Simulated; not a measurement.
The guess for BeZn2Te3 was proposed by analogy with related compounds (Imm2, No. 44). Its size is a guess.

```
Be Zn Te
1.0
    -2.08500    6.26000    2.95000
     2.08500   -6.26000    2.95000
     2.08500    6.26000   -2.95000
Be Zn Te
1 2 3
Direct
  0.00000 0.00000 0.00000
  0.33333 0.00000 0.33333
  0.66667 0.00000 0.66667
  0.08333 0.25000 0.83333
  0.41667 0.25000 0.16667
  0.75000 0.25000 0.50000
```

All numbers below come from an electronic-structure code, DFT PBE, scalar-relativistic, plane waves, PAW. Cutoff 420 eV, Gaussian smearing, Γ-centred meshes. Cell and atoms relax first on a coarse mesh, the cell is then made exact in the group found at 0.06 to 0.08 Å, and last on a converged mesh; the steps can't lower the symmetry of their start. No spin polarisation.

A guess keeps its type if space group and coordination stay and the shape of the cell changes little (axis ratios within about 15 %, angles within 6°); the volume may change.

Question: Will the relaxed cell still be of the starting type?

Answer: It keeps its type. The symmetry stays Imm2 (No. 44). The volume per atom grows by 5.4 %, from 25.7 to 27.1 Å³. The shortest distance goes from 2.55 Å (Be–Te and Zn–Te) to 2.45 Å (Be–Te). Counting neighbours within 15 % of an atom's shortest distance, the start has Be 4, Te 4, Zn 4 and the end Be 4, Te 4, Zn 4.

The last run used an 8×8×8 mesh for its 6-atom cell and Gaussian smearing of 0.02 eV. Spin–orbit coupling, which can matter for Te, is left out. A later test with randomly moved atoms came back to the same energy, though modes that don't fit the test's cell weren't probed.

Of two of the runs behind this (PBE cell relaxation; inputs of 6 atoms), the shorter took 2.3 min of wall time and the longer 6.7 min, on one thread of Intel Xeon at 2.5 GHz (Skylake/Cascade Lake). Launch command: `dft run input.yaml --threads 1 --pin off --max-ram 2560MiB --backend cpu --events-out ev --progress --plain --runs-dir out`. The hosts were shared, and the program was a development build.
